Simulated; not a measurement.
Energy ranking of Ta5AlB2 structures

Theory: DFT PBE, scalar-relativistic, plane waves, PAW. Settings: cutoff 420 eV, Γ-centred meshes spaced at most about 0.3 Å⁻¹, and about 0.25 Å⁻¹ or finer for metals (2π included), Gaussian smearing. No spin polarisation.

The zero of energy is the elements' standard structures at the same level; no fitted shifts are applied.

All energies are static (0 K, no zero-point motion). Larger cells and other orderings weren't all tried, so the list isn't exhaustive. These runs have no spin–orbit coupling, which can matter for Ta.

Invented guesses were relaxed alike, and ends that match in structure were merged. ΔE counts from the first row. Coordination counts Al or Ta atoms around B (for each partner element, those within 1.25 times its shortest distance or 1.15 times the sum of covalent radii, where it is the nearest in units of that sum or under 1.3; a plus sign parts groups by distance over the sum of covalent radii; a slash parts the counts of unlike sites). The ends were matched against large subsets of the Crystallography Open Database and the Materials Project, so a missing match doesn't prove that a structure is unreported.

```csv
#,reached from,type and space group,atoms,Å³/atom,coordination,ΔE (meV/atom),gap on mesh (eV),in databases
1,a cell proposed by chemical analogy,I4/mcm (No. 140),16,14.6,B 8,0,0.00,no match
2,a cell proposed by chemical analogy,Cmcm (No. 63),16,14.7,B 9,222,0.00,no match
3,a cell proposed by chemical analogy,P-3m1 (No. 164),8,15.7,B 6,254,0.00,no match
4,random cell,I4/mmm (No. 139),8,14.8,B 8+1,457,0.00,no match
5,random cell,P4/mmm (No. 123),8,14.9,B 10,732,0.00,no match
6,random cell,P4/mmm (No. 123),8,15.0,B 8/12,751,0.00,no match
```

The lowest: Space group I4/mcm (No. 140), tetragonal, a = 6.295 Å, c = 11.766 Å. Around Ta on a site of symmetry m lie 3 B at 2.43–2.47 Å, 2 Al at 2.70 Å and 11 Ta at 2.83–3.43 Å; Ta on a site of symmetry 4/m is surrounded by 4 B at 2.51 Å, 8 Ta at 2.83 Å and 2 Al at 2.94 Å; Al has 8 Ta at 2.70 Å and 2 Ta at 2.94 Å; around B lie 1 B at 2.14 Å and 8 Ta at 2.43–2.51 Å. Its energy over the elements is −0.48 eV/atom. A negative formation energy is needed for stability but isn't enough: competing phases decide. An observed structure of this formula, if there is one, may be missing.

```cif
data_structure
_symmetry_space_group_name_H-M 'I4/mcm'
_symmetry_Int_Tables_number 140
_cell_length_a 6.2947
_cell_length_b 6.2947
_cell_length_c 11.7659
_cell_angle_alpha 90.000
_cell_angle_beta 90.000
_cell_angle_gamma 90.000
_cell_volume 466.20
loop_
_atom_site_label
_atom_site_type_symbol
_atom_site_symmetry_multiplicity
_atom_site_Wyckoff_symbol
_atom_site_fract_x
_atom_site_fract_y
_atom_site_fract_z
_atom_site_occupancy
Ta1 Ta 16 l 0.16795 0.66795 0.13505 1
Ta2 Ta 4 c 0.50000 0.50000 0.00000 1
Al1 Al 4 a 0.00000 0.00000 0.25000 1
B1 B 8 h 0.88004 0.61996 0.00000 1
```

The second: Space group Cmcm (No. 63), orthorhombic, a = 13.062 Å, b = 7.076 Å, c = 5.101 Å. Ta on a site of symmetry 2 has 4 B at 2.53–2.55 Å, 2 Ta at 2.55 Å, 2 Al at 2.71 Å, 4 Ta at 2.89–2.97 Å and 2 Ta at 3.34 Å; around Ta on a site of symmetry m2m lie 2 B at 2.50 Å, 1 Al at 2.74 Å, 2 Al at 2.91 Å, 2 Ta at 2.98 Å and 8 Ta at 3.17–3.34 Å; Al is surrounded by 7 Ta at 2.66–2.74 Å, 2 Al at 2.88 Å and 2 Ta at 2.91 Å; B has 9 Ta at 2.37–2.68 Å and 2 B at 3.09 Å; 1 more site not described. Counting Al or Ta atoms around B, the first has B 8 and the second has B 9. Cells relaxed within their symmetry can be saddle points.

```yaml
crystal:
  lattice:
    - [6.53123, -3.53776, 0.00000]
    - [6.53123, 3.53776, 0.00000]
    - [0.00000, 0.00000, 5.10076]
  atoms:
    - { symbol: Ta, position: [0.32429, 0.32429, 0.50000] }
    - { symbol: Ta, position: [0.32429, 0.32429, 0.00000] }
    - { symbol: Ta, position: [0.20753, 0.79247, 0.25000] }
    - { symbol: Ta, position: [0.00987, 0.26578, 0.25000] }
    - { symbol: Ta, position: [0.73422, 0.99013, 0.25000] }
    - { symbol: Ta, position: [0.67571, 0.67571, 0.00000] }
    - { symbol: Ta, position: [0.67571, 0.67571, 0.50000] }
    - { symbol: Ta, position: [0.79247, 0.20753, 0.75000] }
    - { symbol: Ta, position: [0.99013, 0.73422, 0.75000] }
    - { symbol: Ta, position: [0.26578, 0.00987, 0.75000] }
    - { symbol: Al, position: [0.59518, 0.40482, 0.25000] }
    - { symbol: Al, position: [0.40482, 0.59518, 0.75000] }
    - { symbol: B, position: [0.00100, 0.61667, 0.25000] }
    - { symbol: B, position: [0.38333, 0.99900, 0.25000] }
    - { symbol: B, position: [0.61667, 0.00100, 0.75000] }
    - { symbol: B, position: [0.99900, 0.38333, 0.75000] }
```

Some candidate types were left out of the draw beforehand, so a known form may be missing.
